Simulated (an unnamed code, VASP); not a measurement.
Given: the input of a run of the unnamed code on ZrS2.

Contents of input.yaml:

```yaml
crystal:
  lattice:
    - [4.232646, 0.0, 0.0]
    - [-2.116323, 3.70261, 0.0]
    - [0.0, 0.0, 3.609]
  atoms:
    - { symbol: Zr, position: [0.66667, 0.33333, 0.5] }
    - { symbol: S, position: [0.0, 0.0, 0.5] }
    - { symbol: S, position: [0.33333, 0.66667, 0.0] }
hamiltonian:
  xc: pbe
  pseudopotentials: { kind: paw }
kpoints:
  mp_grid: { grid: [7, 7, 7] }
scf:
  occupations: { method: fermi_dirac, width: 0.05 }
output:
  forces: true
  stress: true
  eigenvalues: true
```

Potentials or basis: unnamed-code PAW.

Command:

```bash
$ dft run input.yaml --threads 2 --pin off --max-ram 5632MiB --backend cpu --events-out ev --progress --plain --runs-dir out
```

Task: Translate it to VASP 6.6.1. Potentials there: VASP PAW PBE potentials, release 64 (Zr_sv, S).

Result: As run (the cutoff follows the program's own potentials):

File INCAR:

```
ALGO = Normal
EDIFF = 1E-7
ENCUT = 520
GGA = PE
ISIF = 2
ISMEAR = -1
LASPH = T
LCHARG = F
LREAL = F
LWAVE = F
NELM = 60
PREC = Accurate
SIGMA = 0.05
```

The input KPOINTS:

```
k-points
0
Gamma
  7 7 7
```

File POSCAR:

```
ZrS2
1.0
    4.2326460000      0.0000000000      0.0000000000
   -2.1163230000      3.7026100000      0.0000000000
    0.0000000000      0.0000000000      3.6090000000
Zr S
1 2
Direct
    0.6666700000      0.3333300000      0.5000000000
    0.0000000000      0.0000000000      0.5000000000
    0.3333300000      0.6666700000      0.0000000000
```

Potentials or basis: VASP PAW PBE potentials, release 64 (Zr_sv, S).

Run with:

```bash
$ cat potpaw_PBE.64/Zr_sv/POTCAR potpaw_PBE.64/S/POTCAR > POTCAR
$ mpirun -np 1 vasp_std > vasp.out
```

Both were run:

|  | VASP | unnamed code | unnamed code less VASP |
| --- | --- | --- | --- |
| gap on the k mesh at the Fermi level (eV) | 0.22 | 0.22 | -0.001 |
| least direct gap on the mesh (eV) | 0.22 | 0.22 | +0.001 |
| pressure (GPa) | 1.3 | 1.4 | +0.04 |
| largest component of the traceless stress (GPa) | 1.02 | 1.02 | +0.001 |
| rms of the force components (eV/Å) | 0.066 | 0.066 | -0.0001 |

Atom by atom the forces differ by 0.000 eV/Å (rms over components).

Caveats: an odd mesh through Γ misses points on the zone boundary, where band edges often lie (VASP); odd divisions of the mesh miss points on the zone boundary, where band edges often lie, so the gap on the mesh can be too wide (unnamed code).

Run times:

|  | unnamed code | VASP |
| --- | --- | --- |
| wall time | 5 s | not given |
| run on | 2 threads | 1 core |
| processor | Arm Neoverse N1 | Intel Xeon Platinum 8375C (Ice Lake) |
| launch command | `dft run input.yaml --threads 2 --pin off --max-ram 5632MiB --backend cpu --events-out ev --progress --plain --runs-dir out` | `mpirun -np 1 vasp_std > vasp.out` |

Each run was timed once on a host shared with other jobs, which can slow it. A time includes anything else that the run computed. The unnamed code was a development build.
